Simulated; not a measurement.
The elements of this relaxed trial crystal are hidden behind letters.

```
lattice vectors (Å)
   5.7602    0.0000    0.0000
  -2.8801    4.9884    0.0000
   0.0000    0.0000    3.9539
fractional positions
X 0.0000 0.0000 0.0000
Z 0.3333 0.6667 0.5000
Z 0.6667 0.3333 0.5000
Q 0.7131 0.0000 0.5000
Q 0.0000 0.7131 0.5000
Q 0.2869 0.2869 0.5000
Q 0.3333 0.6667 0.0000
Q 0.6667 0.3333 0.0000
```

These are results of an electronic-structure code, DFT PBE, scalar-relativistic, plane waves, PAW, not measurements. Plane waves to 420 eV, a 6×6×10 mesh through Γ for the 8-atom cell and 0.02 eV Gaussian smearing; no spin polarisation.

```
Space group                               : P-62m (No. 189)
Conventional cell                         : a = 5.760 Å, c = 3.954 Å
Volume per atom                           : 14.20 Å³
Density                                   : 5.23 g/cm³
Energy over the elements                  : −1.753 eV/atom
Gap on the 6×6×10 mesh of the 8-atom cell : 0.56 eV
```

Energies are uncorrected and count from the elements' standard states at the same level.

Question: X is an s-block element of period 4, Z is a p-block element of period 5 and Q is a p-block element of period 2. Which elements are they?

Answer: X = Ca, Z = Sn, Q = O, so the formula is CaSn2O5. Density times volume gives a mean mass of 5.23 × 14.20/1.6605 = 44.7 u per atom, and this set has 44.7 u. Around Ca lie 6 O at 2.58 Å; Sn is surrounded by 5 O at 1.98–2.07 Å; O on a site of symmetry m2m is surrounded by 2 Sn at 2.07 Å and 2 Ca at 2.58 Å; 1 more site not described. Other sets within the hints have nearly the same mass, so mass alone doesn't settle it; this one was computed.

Kohn–Sham gaps at this level usually fall short of measured ones. A structure relaxed within its symmetry needn't be a true minimum. Another cell of the same search, in Cmcm, lies 190 meV/atom lower, so this cell isn't the stable form at this level.

Time and hardware: 3 of the runs behind this (PBE cell relaxation; inputs of 8 to 16 atoms) took 44 s to 5.7 min of wall time each, on one thread of Intel Xeon at 2.7 GHz. Launch command: `dft run input.yaml --threads 1 --pin off --max-ram 2560MiB --backend cpu --events-out ev --progress --plain --runs-dir out`. The hosts were shared, so the times are rough. The program was a development build.
